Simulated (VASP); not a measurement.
# TiO₂: convergence, local potentials

TiO₂, I4_1/amd (no. 141), 6 atoms in the cell. PBEsol, local potentials; PAW potentials Ti_sv, O (PBE set). VASP 6.6.1.

Wanted: top filled level over the potential at the emptiest point within 0.02 eV; mean exchange-correlation potential within 0.02 eV.

POSCAR:
```
TiO2
1.0
   -1.8921000000      1.8921000000      4.7573000000
    1.8921000000     -1.8921000000      4.7573000000
    1.8921000000      1.8921000000     -4.7573000000
Ti O
2 4
Direct
    0.7500000000      0.2500000000      0.5000000000
    0.0000000000      0.0000000000      0.0000000000
    0.7919000000      0.7919000000      0.0000000000
    0.5419000000      0.0419000000      0.5000000000
    0.9581000000      0.4581000000      0.5000000000
    0.2081000000      0.2081000000      0.0000000000
```

The series start from Cutoff ENCUT (eV): 500; k mesh: 8 × 8 × 8; PREC: Accurate; ADDGRID: default. Each series keeps the choices made before it, and each single choice may use up half of a tolerance. Times cover all steps of a run.

## Cutoff ENCUT (eV)

| Cutoff ENCUT (eV) | Top filled level over the potential at the emptiest point (eV) | Mean exchange-correlation potential (eV) |
|---|---|---|
| 300 | -7.162 | -11.010 |
| 400 | -7.076 | -11.018 |
| 500 | -7.027 | -11.018 |
| 700 (reference) | -7.011 | -11.017 |

Chosen: 700; the next looser run is off by more than half of the tolerance, so convergence isn't shown beyond this value.

## k mesh

| k mesh | Top filled level over the potential at the emptiest point (eV) | Mean exchange-correlation potential (eV) | Time (s) |
|---|---|---|---|
| 4 × 4 × 4 | -7.014 | -11.017 | 68 |
| 6 × 6 × 6 | -7.015 | -11.017 | 114 |
| 8 × 8 × 8 | -7.011 | -11.017 | 180 |
| 10 × 10 × 10 | -6.982 | -11.017 | 280 |
| 14 × 14 × 14 (reference) | -6.966 | -11.017 | 656 |

Chosen: 14 × 14 × 14; the next looser run is off by more than half of the tolerance, so convergence isn't shown beyond this value.

## PREC

| PREC | Top filled level over the potential at the emptiest point (eV) | Mean exchange-correlation potential (eV) | Time (s) |
|---|---|---|---|
| Accurate | -6.966 | -11.017 | 656 |
| Normal | -7.020 | -11.017 | 315 |
| Single | -7.024 | -11.017 | 642 |

Chosen: Accurate; no other choice that stays within half of the tolerance saves 30 % of the time.

## ADDGRID

| ADDGRID | Top filled level over the potential at the emptiest point (eV) | Mean exchange-correlation potential (eV) | Time (s) |
|---|---|---|---|
| default | -6.966 | -11.017 | 656 |
| yes | -6.966 | -11.017 | 681 |

Chosen: default.

The chosen settings are those of the reference run.

## The input

INCAR.step1:
```
SYSTEM = TiO2
PREC = Accurate
ENCUT = 700
EDIFF = 1E-6
ISMEAR = 0
SIGMA = 0.02
LASPH = .True.
LREAL = .False.
ALGO = Normal
NELM = 120
LWAVE = .True.
LCHARG = .False.
NBANDS = 33
KPAR = 4
GGA = PS
LMAXMIX = 4
LVHAR = .True.
```

INCAR.step2, as INCAR.step1 but for:
```
- LWAVE = .True.
- LVHAR = .True.
+ ISTART = 1
+ LWAVE = .False.
+ LVTOT = .True.
```

KPOINTS:
```
Automatic mesh
0
Gamma
  14 14 14
  0 0 0
```

Commands (each step's output is kept before the next begins):
```
cat potpaw_PBE.64/Ti_sv/POTCAR potpaw_PBE.64/O/POTCAR > POTCAR
cp INCAR.step1 INCAR
mpirun -np 4 vasp_std > vasp.out
mv LOCPOT LOCPOT.hartree
cp INCAR.step2 INCAR
mpirun -np 4 vasp_std > vasp.out
mv LOCPOT LOCPOT.total
```

Limits: the top filled level is the valence top on the mesh where the run has a gap and the Fermi level where it has none, and both move with the k mesh.

The chosen input took VASP 6.6.1 656 s on 4 cores (Intel Xeon Platinum 8375C @ 2.90GHz (Ice Lake)), a shared host.

## An input that fails: LVHAR left on beside LVTOT in the second step, whose file then holds the electrostatic part alone

It runs to its end, but against the unchanged starting input it is off by 0.000 eV in the top filled level over the potential at the emptiest point, 11.018 eV in the mean exchange-correlation potential.

Changes against the starting input:
```
(step 2)
+ LVHAR = True
```
